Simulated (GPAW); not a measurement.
Crystal: Si.

```xyz
2
Lattice="4.1209 0.0000 0.0000 -2.0605 3.5688 0.0000 0.0000 0.0000 2.6548" Properties=species:S:1:pos:R:3 pbc="T T T"
Si    0.0000    2.3792    1.3274
Si    2.0605    1.1896    1.3274
```

The cell was built by a generator and needn't be a form met in nature.

| Item | Value |
| --- | --- |
| Program | GPAW 26.7.0 |
| Task | relaxation of cell and atoms |
| Functional | PBEsol |
| Dispersion | D3(BJ) |
| Potentials or basis | PAW data sets generated in the run's folder for this functional |
| Cutoff | 600 eV |
| Basis | pw |
| k mesh | 8 × 8 × 10 |
| Occupations | fermi-dirac, width 0.05 eV |
| Spin | no spin polarisation |

At the start: pressure -3.9 GPa; volume 19.52 Å³/atom.

Question: How do energy, volume and symmetry change on relaxing?

Answer: Over 12 steps the energy falls by 11.6 meV/atom and the volume is 18.63 Å³/atom (-4.6 %); space group P6/mmm (No. 191, to 0.05 Å).

Step by step:
| step | energy change (eV) | largest force (eV/Å) | pressure (GPa) | volume (Å³) |
| --- | --- | --- | --- | --- |
| 1 | 0.0000 | 0.0000 | -3.91 | 39.04 |
| 2 | -0.0064 | 0.0000 | -3.36 | 38.77 |
| 3 | -0.0156 | 0.0000 | -2.29 | 38.26 |
| 4 | -0.0223 | 0.0000 | -0.80 | 37.60 |
| 5 | -0.0222 | 0.0000 | 0.94 | 36.90 |
| 6 | -0.0223 | 0.0000 | 0.90 | 36.92 |
| 7 | -0.0224 | 0.0000 | 0.82 | 36.95 |
| 8 | -0.0226 | 0.0000 | 0.71 | 36.99 |
| 9 | -0.0228 | 0.0000 | 0.57 | 37.04 |
| 10 | -0.0230 | 0.0000 | 0.41 | 37.11 |
| 11 | -0.0231 | 0.0000 | 0.23 | 37.18 |
| 12 | -0.0232 | 0.0000 | 0.04 | 37.25 |

Final structure:
```cif
data_structure
_symmetry_space_group_name_H-M 'P 1'
_symmetry_Int_Tables_number 1
_cell_length_a 4.0652
_cell_length_b 4.0652
_cell_length_c 2.6028
_cell_angle_alpha 90.000
_cell_angle_beta 90.000
_cell_angle_gamma 120.000
_cell_volume 37.25
loop_
_atom_site_label
_atom_site_type_symbol
_atom_site_fract_x
_atom_site_fract_y
_atom_site_fract_z
_atom_site_occupancy
Si1 Si 0.33333 0.66667 0.50000 1
Si2 Si 0.66666 0.33334 0.50000 1
```

Caveat: the real-space grid changes only in steps as the cell moves; pairwise dispersion overbinds metals, which lowers pressure and volume.

Run time: the PBEsol+D3(BJ) cell relaxation behind this (2 atoms in its input) needed 4.1 min of wall time on one thread of Arm Neoverse V1. The host was shared, so the time is rough.
